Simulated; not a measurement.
All numbers below come from an electronic-structure code, DFT PBE, scalar-relativistic, plane waves, PAW. The final run on the 3-atom cell used 420 eV, a Γ-centred 12×12×4 mesh, 0.02 eV smearing and no spin polarisation.

Formation energies are uncorrected and refer to the elements' standard structures at the same level. The references include grey tin.

Task: Propose a candidate for a trigonal semiconductor made of Se and Sn, with a gap near 0.7 eV, a formation energy near −0.34 eV/atom and a density near 5.1 g/cm³, in a cell of 3 atoms.

Result: SnSe₂, space group P-3m1 (No. 164). Sn is surrounded by 6 Se at 2.75 Å; Se has 3 Sn at 2.75 Å.

```cif
data_structure
_symmetry_space_group_name_H-M 'P-3m1'
_symmetry_Int_Tables_number 164
_cell_length_a 3.8718
_cell_length_b 3.8718
_cell_length_c 6.9859
_cell_angle_alpha 90.000
_cell_angle_beta 90.000
_cell_angle_gamma 120.000
_cell_volume 90.69
loop_
_atom_site_label
_atom_site_type_symbol
_atom_site_symmetry_multiplicity
_atom_site_Wyckoff_symbol
_atom_site_fract_x
_atom_site_fract_y
_atom_site_fract_z
_atom_site_occupancy
Sn1 Sn 1 a 0.00000 0.00000 0.00000 1
Se1 Se 2 d 0.33333 0.66667 0.22822 1
```

The volume per atom is 30.2 Å³ and the density is 5.1 g/cm³. The energy over the elements is −0.342 eV/atom and the gap on the 12×12×4 mesh of the 3-atom cell is 0.70 eV.

The cell was reached from a generator's guess, though it ends in a space group that the part of the Crystallography Open Database at hand lists for this formula. Other answers may fit too; this one was computed.

No dispersion correction is applied, so the spacing and binding between layers, chains or molecules are poorly described. Kohn–Sham gaps at this level usually fall short of measured ones. The reference form of Se is held partly by dispersion forces, which this level lacks. A later test with randomly moved atoms came back to the same energy, though modes that don't fit the test's cell weren't probed.

Timing: of two of the runs behind this (PBE cell relaxation; inputs of 3 atoms), the shorter needed 2.8 s of wall time and the longer 29 s, on one thread of AMD EPYC 9R45 (Zen 5). Launch command: `dft run input.yaml --threads 1 --pin off --max-ram 2560MiB --backend cpu --events-out ev --progress --plain --runs-dir out`. The hosts were shared, and the program was a development build.
